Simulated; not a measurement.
Ti3Sb: from a trial structure to a relaxed crystal

Computed with an electronic-structure code, DFT PBE, scalar-relativistic, plane waves, PAW. Cutoff 420 eV, Γ-centred k mesh, Gaussian smearing, no spin polarisation in the final step.

Ti3Sb was placed on the Cu3Au (L1_2) structure type (Pm-3m, No. 221), with Sb in place of Au, Ti in place of Cu, at a guessed volume.

```yaml
crystal:
  lattice:
    - [4.17276, 0.00000, 0.00000]
    - [0.00000, 4.17276, 0.00000]
    - [0.00000, 0.00000, 4.17276]
  atoms:
    - { symbol: Ti, position: [0.00000, 0.50000, 0.50000] }
    - { symbol: Ti, position: [0.50000, 0.00000, 0.50000] }
    - { symbol: Ti, position: [0.50000, 0.50000, 0.00000] }
    - { symbol: Sb, position: [0.00000, 0.00000, 0.00000] }
```

Cell and atoms relax at zero pressure; the relaxation can't lower the symmetry of the start.

Energies over the elements count from the elements' standard structures at the same level, with no empirical corrections.

Task: What does it relax into?

Result: It keeps Pm-3m (No. 221). The result has the Cu3Au (L1_2) structure. Conventional cell: a = 4.153 Å. Ti has 4 Sb at 2.94 Å and 8 Ti at 2.94 Å; Sb is coordinated by 12 Ti at 2.94 Å.

```xyz
4
Lattice="4.1531 0.0000 0.0000 0.0000 4.1531 0.0000 0.0000 0.0000 4.1531" Properties=species:S:1:pos:R:3 pbc="T T T"
Ti    0.0000    2.0765    2.0765
Ti    2.0765    0.0000    2.0765
Ti    2.0765    2.0765    0.0000
Sb    0.0000    0.0000    0.0000
```

Task: What are its volume, energy, density and gap?

Result: The volume per atom is 17.91 Å³. The density is 6.15 g/cm³, the energy over the elements is -0.34 eV/atom and the gap on the 12×12×12 mesh is 0 eV (a metal).

The final run used a 12×12×12 mesh on its 4-atom cell and 0.10 eV smearing. The k mesh leaves about 4 meV/atom of noise in metals. Spin–orbit coupling is left out. A structure relaxed within its symmetry needn't be a true minimum.

Cost: 2 runs of about 1.2 core-minutes in all, on Arm Neoverse V1 (shared hosts).